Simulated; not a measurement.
All numbers below come from DFT PBE, scalar-relativistic, plane waves, PAW. Several structures of MnSiO from a search were relaxed, and the powder pattern of one of them was computed from 10° to 70° in 2θ (λ = 1.5406 Å).

Cu Kα1 powder pattern (kinematic, no thermal factors).
```tsv
2θ (°)	relative intensity
20.00	35
32.47	2
38.43	100
40.65	4
46.58	49
51.17	11
52.96	47
62.81	8
63.51	4
68.00	14
```

Task: Which structure gives it?
A.

Space group P4mm (No. 99). a = 2.755 Å, b = 2.755 Å, c = 4.435 Å, α = 90.00°, β = 90.00°, γ = 90.00°
```
atom  site  symmetry       x       y       z
  Mn    1b       4mm  0.5000  0.5000  0.0411
  Si    1a       4mm  0.0000  0.0000  0.7074
   O    1a       4mm  0.0000  0.0000  0.3340
```

B.

Space group Pmmn:1 (No. 59). a = 2.774 Å, b = 5.133 Å, c = 4.982 Å, α = 90.00°, β = 90.00°, γ = 90.00°
```json
{"atom": "Mn", "site": "2a", "symmetry": "mm2", "x": "0.0000", "y": "0.0000", "z": "0.1103"}
{"atom": "Si", "site": "2b", "symmetry": "mm2", "x": "0.5000", "y": "0.0000", "z": "0.7431"}
{"atom": "O", "site": "2b", "symmetry": "mm2", "x": "0.5000", "y": "0.0000", "z": "0.4160"}
```

C.

Space group P6_3mc (No. 186). a = 3.005 Å, b = 3.005 Å, c = 9.086 Å, α = 90.00°, β = 90.00°, γ = 120.00°
```json
{"atom": "Mn", "site": "2a", "symmetry": "3m.", "x": "0.0000", "y": "0.0000", "z": "0.9863"}
{"atom": "Si", "site": "2b", "symmetry": "3m.", "x": "0.3333", "y": "0.6667", "z": "0.1624"}
{"atom": "O", "site": "2b", "symmetry": "3m.", "x": "0.3333", "y": "0.6667", "z": "0.3454"}
```

Result: A. Its strongest line, at 2θ = 38.43°, has d = λ/(2 sin θ) = 2.340 Å and is the (1 0 1) reflection of the conventional P4mm cell with a = 2.755 Å, c = 4.435 Å. The others have their strongest lines at 34.9° (Pmmn); 39.9° (P6_3mc). In energy it lies 79 meV/atom above the lowest of those shown.

These are computed cells and needn't be stable.

Timing: 3 of the runs behind this (PBE cell relaxation; inputs of 3 to 6 atoms) took 1.9 to 5.5 min of wall time each, on one thread of Intel Xeon at 2.7 GHz. Launch command: `dft run input.yaml --threads 1 --pin off --max-ram 2560MiB --backend cpu --events-out ev --progress --plain --runs-dir out`. The hosts were shared, and the program was a development build.
